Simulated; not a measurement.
# Barriers and T(E) in Si/CeO2/NiSi2, part 3 of 5

Is Si/CeO2/NiSi2 a contact for electrons or for holes? The semiconductor is Si diamond(111), undoped, with its far face capped by hydrogen, and the metal is NiSi2 fluorite(111), with CeO2 fluorite(111) between them (whole trilayers). After relaxation the nearest pair at the metal is Si–O at 1.70 Å, along the normal. The common net has a side of 3.861 Å, which strains the semiconductor by -0.2 %, the layer between by +0.0 % and the metal by +0.6 %, against typed lattice constants near PBE's. The first steps treat the bulk crystals alone.

PBE DFT, plane waves, PAW files (the session's first sound run).

So far. Step 4 (Relaxation): The largest force component on a free atom ends at 0.0068 eV/Å. At one or more of this run's solves the program warned of density in the dipole ramp over its bound, where dipole, forces and levels can be off.

## Step 5: T(E) from the semiconductor into the metal, atomic planes in the barrier 6, gap between the electrodes 8.74 Å

This step: PBE DFT, plane waves, PAW files; ballistic transmission by layer matching between semi-infinite leads.

System of this step: Si/CeO2/NiSi2. The cell holds 53 atoms: 37 Si, 4 O, 2 Ce, 9 Ni and 1 H. Its edges and angles: a = 3.861 Å, b = 3.861 Å, c = 93.346 Å, α = 90.0°, β = 90.0°, γ = 120.0°. Regions: left electrode, 20 atoms (20 Si); barrier, 6 atoms (4 O and 2 Ce); right electrode, 26 atoms (17 Si and 9 Ni). Vacuum lies along c.

The semiconductor is one lead and the metal the other. The lead's open channels mark its band edges against the Fermi level.

input.yaml reads:

```yaml
crystal:
  lattice:
    - [3.861, 0.0, 0.0]
    - [-1.9305, 3.343724084, 0.0]
    - [0.0, 0.0, 93.3463201507]
  atoms:
    - { symbol: Si, position: [0.66666667, 0.33333333, 0.1660483239] }
    - { symbol: Si, position: [0.0, 0.0, 0.1745333931] }
    - { symbol: Si, position: [0.0, 0.0, 0.1999036906] }
    - { symbol: Si, position: [0.33333333, 0.66666667, 0.2083887598] }
    - { symbol: Si, position: [0.33333333, 0.66666667, 0.2337590572] }
    - { symbol: Si, position: [0.66666667, 0.33333333, 0.2422441265] }
    - { symbol: Si, position: [0.66666667, 0.33333333, 0.2676144239] }
    - { symbol: Si, position: [0.0, 0.0, 0.2760994932] }
    - { symbol: Si, position: [0.0, 0.0, 0.3014697906] }
    - { symbol: Si, position: [0.33333333, 0.66666667, 0.3099548599] }
    - { symbol: Si, position: [0.33333333, 0.66666667, 0.3353251573] }
    - { symbol: Si, position: [0.66666667, 0.33333333, 0.3438102266] }
    - { symbol: Si, position: [0.66666667, 0.33333333, 0.369180524] }
    - { symbol: Si, position: [0.0, 0.0, 0.3776655933] }
    - { symbol: Si, position: [0.0, 0.0, 0.4030358907] }
    - { symbol: Si, position: [0.33333333, 0.66666667, 0.4115209599] }
    - { symbol: Si, position: [0.33333333, 0.66666667, 0.4368912574] }
    - { symbol: Si, position: [0.66666667, 0.33333333, 0.4453763266] }
    - { symbol: Si, position: [0.66666667, 0.33333333, 0.4707120407] }
    - { symbol: Si, position: [0.0, 0.0, 0.4792515112] }
    - { symbol: O, position: [0.0, 0.0, 0.4973136877] }
    - { symbol: Ce, position: [0.33333333, 0.66666667, 0.5112613761] }
    - { symbol: O, position: [0.66666667, 0.33333333, 0.5175365352] }
    - { symbol: O, position: [0.33333333, 0.66666667, 0.5353924675] }
    - { symbol: Ce, position: [0.66666667, 0.33333333, 0.5424108689] }
    - { symbol: O, position: [0.0, 0.0, 0.5546225102] }
    - { symbol: Si, position: [0.0, 0.0, 0.5728691453] }
    - { symbol: Ni, position: [0.33333333, 0.66666667, 0.5818291289] }
    - { symbol: Si, position: [0.66666667, 0.33333333, 0.5884925973] }
    - { symbol: Si, position: [0.33333333, 0.66666667, 0.6052897246] }
    - { symbol: Ni, position: [0.66666667, 0.33333333, 0.6137664748] }
    - { symbol: Si, position: [0.0, 0.0, 0.622243225] }
    - { symbol: Si, position: [0.66666667, 0.33333333, 0.6390403523] }
    - { symbol: Ni, position: [0.0, 0.0, 0.6475171025] }
    - { symbol: Si, position: [0.33333333, 0.66666667, 0.6559938527] }
    - { symbol: Si, position: [0.0, 0.0, 0.67279098] }
    - { symbol: Ni, position: [0.33333333, 0.66666667, 0.6812677302] }
    - { symbol: Si, position: [0.66666667, 0.33333333, 0.6897444804] }
    - { symbol: Si, position: [0.33333333, 0.66666667, 0.7065416077] }
    - { symbol: Ni, position: [0.66666667, 0.33333333, 0.7150183579] }
    - { symbol: Si, position: [0.0, 0.0, 0.7234951082] }
    - { symbol: Si, position: [0.66666667, 0.33333333, 0.7402922354] }
    - { symbol: Ni, position: [0.0, 0.0, 0.7487689856] }
    - { symbol: Si, position: [0.33333333, 0.66666667, 0.7572457359] }
    - { symbol: Si, position: [0.0, 0.0, 0.7740428631] }
    - { symbol: Ni, position: [0.33333333, 0.66666667, 0.7825196133] }
    - { symbol: Si, position: [0.66666667, 0.33333333, 0.7909963636] }
    - { symbol: Si, position: [0.33333333, 0.66666667, 0.8077934908] }
    - { symbol: Ni, position: [0.66666667, 0.33333333, 0.8162702411] }
    - { symbol: Si, position: [0.0, 0.0, 0.8247469913] }
    - { symbol: Si, position: [0.66666667, 0.33333333, 0.8415441185] }
    - { symbol: Ni, position: [0.0, 0.0, 0.8500208688] }
    - { symbol: H, position: [0.66666667, 0.33333333, 0.1499791312] }
kpoints:
  mp_grid: { grid: [8, 8, 1] }
scf:
  occupations: { method: fermi_dirac, width: 0.1 }
  max_iter: 150
hamiltonian:
  xc: pbe
efield:
  axis: 3
  dipole_correction: true
output:
  transmission:
    kmesh: [12, 12]
    e_range: [-2.5, 2.5]
    de: 0.05
    leads: [[8, 10], [38, 41]]
  dos: { projected: true, e_range: [-6, 5], de: 0.05 }
  write_potential: true
  write_density: true
  volumetric_format: npy
  elf: true
```

Command:

```console
$ dft run input.yaml --threads 8 --pin off --max-ram 24576MiB --backend cpu --events-out ev --progress --plain --runs-dir out
```

Numbers of over 12 decimals in the logs are rounded to 6 here.

Output:

```text
Ce: projections on atomic orbitals take those of the free atom [Kr 4d10] 4f1 5s2 5p6 5d1 6s2, of charge +0.00 (hamiltonian.pseudopotentials.projection_atoms); the dataset's partial waves leave at most 1.4e-5 of an orbital's norm unspanned inside its sphere
[...]
Crystal: 53 atoms, lattice volume = 1205.112 Å³
Basis set: ecut = 420 eV, 23747 PW (Γ)
Bands: 233, of which v1, the nominal top of the filled ones, is band 180 counted from 1 (179 counted from 0)
Symmetry: 6 space group operations
[...]
k-points: 10 of 64 (time reversal used)
[...]
SCF iter   1: F=—  HF=-91538.848098 eV  |F-HF|=—  |Δ(HF+E_count)|=         —  Δρ=4.56e-2  dr2=6.04e2  ethr=1.77e-3  p=-0.036 e·Å  D=-5.37e-3 V/Å  ΔV_dip=0.50 eV  dr2_dipole=2.07e2  V_vac-E_F(+/−)=4.13/3.63 eV  ⟨swp⟩=10.0  Hψ=12893  notcnv=0  defer=18
[...]
SCF iter  16: F=-91537.800186 eV  HF=-91537.800186 eV  |F-HF|=3.66e-8  |Δ(HF+E_count)|=   4.35e-8  Δρ=1.05e-6  dr2=4.99e-8  ethr=2.79e-11  p=0.011 e·Å  D=1.61e-3 V/Å  ΔV_dip=-0.15 eV  dr2_dipole=5.34e-11  V_vac-E_F(+/−)=4.08/4.23 eV  ⟨swp⟩=18.2  Hψ=7214  notcnv=0
SCF 1 converged in 16 iterations: F = -91537.800186 eV  dr2 = 4.99e-8
[...]
transmission: 138 of 1311 steps passed
transmission: 267 of 1311 steps passed
[...]
transmission: 1311 of 1311 steps passed
WARN: The output density's exchange-correlation potential varies sharply where the density is thin. Do not read a vacuum level from v_tot or v_xc, or from such a field of the output density. On a cell that repeats whose density bears no net charge and no dipole along the vacuum's axis use v_es (v_loc + v_h of the components); under efield.dipole_correction with no amplitude use v_es + v_field, which holds any externa [...]
SCF converged after 16 iterations
Free energy (F): -91537.800186 eV
[...]
Internal energy: -91537.124102 eV  (E = F + TS)
E sigma→0 (E₀):  -91537.462144 eV
Entropy (-TS):   -0.676084 eV (-12.756 meV/atom)
Fermi energy:    5.652336 eV
Dipole field:    D = 0.001610 V/Å  (p = 0.010723 e·Å, saw-weighted, corrected)
Work function:   Φ+ = 4.0772 eV   Φ− = 4.2275 eV
[...]
--- Band table (eV; the first three rows and the last of 10) ---
  k-point 0: bands = [... 176 lower, 6.0872, 6.0872, 6.0939, 6.1553, 6.1701, 6.1933, 6.2231, 6.2231, ... 49 higher]
  k-point 1: bands = [... 176 lower, 5.9316, 5.9627, 6.0023, 6.0594, 6.0652, 6.0998, 6.1180, 6.1410, ... 49 higher]
  k-point 2: bands = [... 176 lower, 5.3880, 5.4780, 5.6318, 5.7107, 5.7219, 5.8257, 5.8874, 5.9011, ... 49 higher]
  k-point 9: bands = [... 176 lower, 4.1595, 4.7533, 4.9511, 5.3150, 5.5935, 5.8392, 5.8981, 5.9268, ... 49 higher]
--- Transmission ---
  basis      : 121 plane waves across, 69 finite elements along
  points     : 19, standing for a mesh of 12 x 12
  energies   : 101 from -2.500000 to 2.500000 eV about the Fermi level, 0.050000 eV apart; the leads are filled to 0.000000 eV, and channels, transmission and decay are at 0.000000 eV
  crystal 0  : Si2, at the sites [8, 10], period 3.1603 Å, over 31.60 Å; its Hamiltonian steps by up to 32.1 meV: too much for a lead, lay more layers or, if its atoms are ordered, name the step of that order
    offset         : up to 0.0000 Å between an atom of the period and one for which it stands
    channels       : 0.000000e0 a spin
    conductance    : none, the energies end too early or step too widely for 300 K: set another output.transmission.e_range or a lower de, or, where they end at an eighth of basis.ecutwfc, a higher one
    slowest decay  : 0.0947 /Å at (0.4167, 0.0000)
  crystal 1  : Si2Ni1, at the sites [38, 41], period 3.1505 Å, over 25.20 Å; its Hamiltonian steps by up to 5.6 meV
[...]
channels       : 1.076389e0 a spin
[...]
slowest decay  : 0.0362 /Å at (0.3333, 0.1667)
  junction   : crystal 0 to crystal 1, 30.51 to 65.17 Å
    transmission   : 0.000000e0 a spin
[...]
```

Wall time 4.2 min (8 threads of Arm Neoverse V1, shared host); peak memory 10 GiB.

Numbers from this step:

```yaml
free_energy: -91537.8002 eV
fermi_energy: 5.652 eV
level_to_which_the_leads_are_filled: 0 eV from the Fermi level
transmission_at_the_fermi_level_a_spin_zone_mean: 0
channels_of_the_lower_lead: 0
channels_of_the_upper_lead: 1.076
potential_step_in_the_lower_lead: 32.1 meV
potential_step_in_the_upper_lead: 5.6 meV
work_function_upper_face: 4.077 eV
work_function_lower_face: 4.228 eV
dipole_moment: 0.01072 e·Å
dipole_field: 0.001610 V/Å
```

One spin. The transmission, zone mean by energy, zero at the Fermi level:

| energy (eV) | transmission, zone mean |
| --- | --- |
| -2.400 | 0.00132 |
| -2.200 | 8.8e-4 |
| -2.000 | 6.4e-4 |
| -1.800 | 4.9e-4 |
| -1.600 | 3.5e-4 |
| -1.400 | 2.0e-4 |
| -1.200 | 1.5e-4 |
| -1.000 | 6.6e-5 |
| -0.800 | 3.7e-5 |
| -0.600 | 1.3e-5 |
| -0.400 | 0 |
| -0.200 | 0 |
| 0.000 | 0 |
| 0.200 | 0.00307 |
| 0.400 | 0.0132 |
| 0.450 | 0.0989 |
| 0.600 | 0.138 |
| 0.750 | 0.140 |
| 0.800 | 0.0430 |
| 1.000 | 0.00585 |
| 1.200 | 0.00540 |
| 1.400 | 0.00750 |
| 1.600 | 0.0123 |
| 1.800 | 0.0635 |
| 2.000 | 0.0341 |
| 2.150 | 0.222 |
| 2.200 | 0.123 |
| 2.400 | 0.229 |

One spin. Open channels, zone mean against energy, zero at the Fermi level:

| energy (eV) | lower lead | upper lead |
| --- | --- | --- |
| -2.400 | 1.63 | 1.76 |
| -2.200 | 1.59 | 1.76 |
| -2.000 | 1.47 | 1.80 |
| -1.800 | 1.34 | 1.84 |
| -1.600 | 1.02 | 1.63 |
| -1.400 | 0.729 | 1.51 |
| -1.200 | 0.562 | 1.40 |
| -1.000 | 0.312 | 1.02 |
| -0.800 | 0.188 | 1.02 |
| -0.600 | 0.146 | 0.854 |
| -0.400 | 0 | 0.764 |
| -0.200 | 0 | 0.993 |
| 0.000 | 0 | 1.08 |
| 0.200 | 0.0417 | 1.16 |
| 0.400 | 0.208 | 1.41 |
| 0.600 | 0.333 | 1.59 |
| 0.800 | 0.667 | 1.72 |
| 1.000 | 0.833 | 2.01 |
| 1.200 | 1.07 | 1.92 |
| 1.400 | 1.40 | 1.55 |
| 1.600 | 1.99 | 0.944 |
| 1.800 | 2.15 | 0.604 |
| 2.000 | 2.28 | 1.28 |
| 2.200 | 1.99 | 2.74 |
| 2.400 | 1.78 | 2.93 |

Projected DOS an atom over height of the atomic layer and energy from the Fermi level. Layers: H Si Si Si Si Si Si Si Si Si Si Si Si Si Si Si Si Si Si Si Si O Ce O O Ce O Si Ni Si Si Ni Si Si Ni Si Si Ni Si Si Ni Si Si Ni Si Si Ni Si Si Ni Si Si Ni; projections on atoms miss part of the total, and the computed bands can run out at the top of the range; a column is the mean of 4 neighbouring layers, the last of those left over.

Ten even steps from '_' (0.00 states/eV) to '@' (6.26 states/eV), each cell a mean:
```
____________________________
__..________________________
____....____________________
____________________________
__________::--______________
__________@@%%______________
__________::::______________
__________________________..
__________________________::
__________________________--
__________________________@@
__....________..____..____@@
__........____..__........==
__........____--....::....--
__........____==::::==::::..
________..____......--..::__
____....______............__
__________................__
__________::........::....__
__________..............____
__________....______________
__________::..______________
```
Columns: height of the atomic layer (Å) from 16.1 to 79.3 (not evenly spaced); rows upwards: energy from the Fermi level (eV) from -6 to 2.55.

Valence density in the ca plane at fractional y = 0.333, with atoms of Si and O and Ce and Ni and H within 0.2 Å of it. It is the smooth field of the valence electrons, not physical close to the nuclei.

Ten steps, logarithmic in the rise over the least value, from '0' (-1 e/Å³) to '9' (35 e/Å³), each cell a mean:
```
33333333333333333333333333333333333333333333
33332233344433345443333333333333335543333333
33332233456543442344332333333333358974333333
33332233456543440144332333333333359974333333
33332233345433345543333333333333345653333333
33333333333333334433333333333333333333333333
33333333333333333333333333333333333333333333
33333333333333333333333333333333333333333333
33333333333333333333333333333333333333333333
33333333333333333333333333333333333333333333
```
Columns run along c (16.0 Å, from fractional 0.48 to 0.65 of the cell), rows up along a (3.9 Å). Atoms in or near the plane, at fractional coordinates: O at (0.52, 0.67), Ce at (0.54, 0.67), Si at (0.59, 0.67), Ni at (0.61, 0.67), Si at (0.64, 0.67).

ELF in the ca plane at fractional y = 0.333, with atoms of Si and O and Ce and Ni and H within 0.2 Å of it. It is the smooth field of the valence electrons, not physical close to the nuclei.

Values in units of 1e-1, 6 rows by 16 columns, each cell a mean:
```
 0.0  0.0  0.0  0.0  0.0  1.6  7.6  8.2  5.7  8.0  3.1  1.6  4.1  1.9  2.4  7.7
 0.0  0.0  0.0  0.0  0.1  4.4  9.8 10.0  6.0  4.3  2.3  0.3  0.6  0.3  1.8  4.4
 0.0  0.0  0.0  0.0  0.1  3.9  9.7  9.9  5.8  5.4  2.5  0.4  1.0  0.5  1.9  5.6
 0.0  0.0  0.0  0.0  0.0  0.7  5.2  6.0  5.2  8.2  3.4  2.6  5.9  3.1  2.8  7.9
 0.0  0.0  0.0  0.0  0.0  0.0  0.1  0.4  3.0  6.2  3.9  5.3  9.1  6.0  3.7  6.0
 0.0  0.0  0.0  0.0  0.0  0.0  0.6  1.1  3.6  7.0  3.8  4.8  8.7  5.4  3.5  6.7
```
Columns run along c (16.0 Å, from fractional 0.07 to 0.24 of the cell), rows up along a (3.9 Å). Atoms in or near the plane, at fractional coordinates: Si at (0.17, 0.67), Si at (0.24, 0.67), H at (0.15, 0.67).

Electrostatic potential energy in the ca plane at fractional y = 0.333, with atoms of Si and O and Ce and Ni and H within 0.2 Å of it. With pseudopotentials it is smooth inside the atoms' cores, unlike the true potential.

Ten even steps from '0' (-56 eV) to '9' (8 eV), each cell a mean:
```
99999999999999876678999999988899998899998889
89999999976798742247899999863479974358985347
58999999841388510025899999720048840016862004
58999999831378510015899999610048830016861004
79999999975798631136899999852368973248985236
99999999999999865578999999987889998889998788
99999998888999998899999999999999999999999999
99999998778999999999999999999999999999999999
99999998778999999999999999999999999999999999
99999998888999999999999999999999999999999999
```
Columns run along c (16.0 Å, from fractional 0.48 to 0.65 of the cell; values clipped at the 3rd and 97th percentile), rows up along a (3.9 Å). Atoms in or near the plane, at fractional coordinates: O at (0.52, 0.67), Ce at (0.54, 0.67), Si at (0.59, 0.67), Ni at (0.61, 0.67), Si at (0.64, 0.67).

The semiconductor's channels close between -0.45 and +0.20 eV. In the worse lead the potential repeats within 32 meV, which the program flags as too much for a lead, so the lead is short or a field runs through it.

(Continued in part 4 of 5.)

[Logs are printed without paths, hosts, clocks, repeated set-up lines and the standing remarks that a program may print on its own settings, such as how far it seeks lower states.]

[Hosts, paths, dates, database ids (printed as entryN), source tags and the programs' standing remarks are cut or masked in the printed files.]
